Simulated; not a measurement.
Structure: BeSe in the NiAs structure, at its r2SCAN minimum. It is hexagonal, P6_3/mmc (No. 194); a = 3.515 Å, c = 5.550 Å in the conventional setting, 14.84 Å³ an atom. Be has 6 Se at 2.46 Å; Se has 6 Be at 2.46 Å.

3 runs of a PAW code on this cell differ in the functional (and in the settings that go with it). Levels are in eV from each run's valence top; v1 is the last filled band, c1 the first empty one.

Run A, mean stress 0.0 GPa (compression positive):
```tsv
point	v5	v3	v1	c1	c2	c3
Γ	-0.95	-0.91	0.00	3.00	3.50	5.70
M	-5.96	-3.65	-0.73	2.90	3.42	3.53
K	-4.99	-4.47	-3.80	0.76	7.72	7.72
```

Run B, mean stress -0.3 GPa (compression positive):
```tsv
point	v5	v3	v1	c1	c2	c3
Γ	-0.98	-0.86	0.00	2.93	3.37	5.73
M	-5.97	-3.66	-0.67	2.96	3.46	3.57
K	-4.97	-4.53	-3.83	0.88	7.70	7.70
```

Run C, mean stress -0.5 GPa (compression positive):
```tsv
point	v5	v3	v1	c1	c2	c3
Γ	-0.98	-0.93	0.00	3.50	4.03	6.29
M	-6.17	-3.78	-0.73	3.40	3.97	4.05
K	-5.16	-4.63	-3.94	1.23	8.36	8.36
```

Problem. Match the runs to r2SCAN, r2SCANh, DDH-PBE0.

Solution. A is r2SCAN, B is DDH-PBE0, C is r2SCANh. In order of the gap: r2SCAN 0.76, DDH-PBE0 0.88, r2SCANh 1.23 eV. The stress vanishes for r2SCAN, which relaxed the cell.

Note: simulated data, non-magnetic, for a generated structure that need not be the stable one.

Spin-orbit coupling is left out.

The program warns that its thresholds are loose for a hybrid's stress.

The meshes of the hybrids are coarse, so their gaps aren't converged to the digits shown.

Run times: 7 timed runs behind this (inputs of 4 atoms) took 4.5 s to 2.1 min of wall time each (median 19 s), on 2 threads of Arm Neoverse V1. Among them: PBE band structure, 4.5 s; r2SCAN single point, 9.3 s; PBE relaxation, 16 s; r2SCAN relaxation, 19 s; r2SCANh single point, 1.7 min. The times give a sense of scale, and aren't a controlled comparison. The hosts were shared, and the program was a development build.
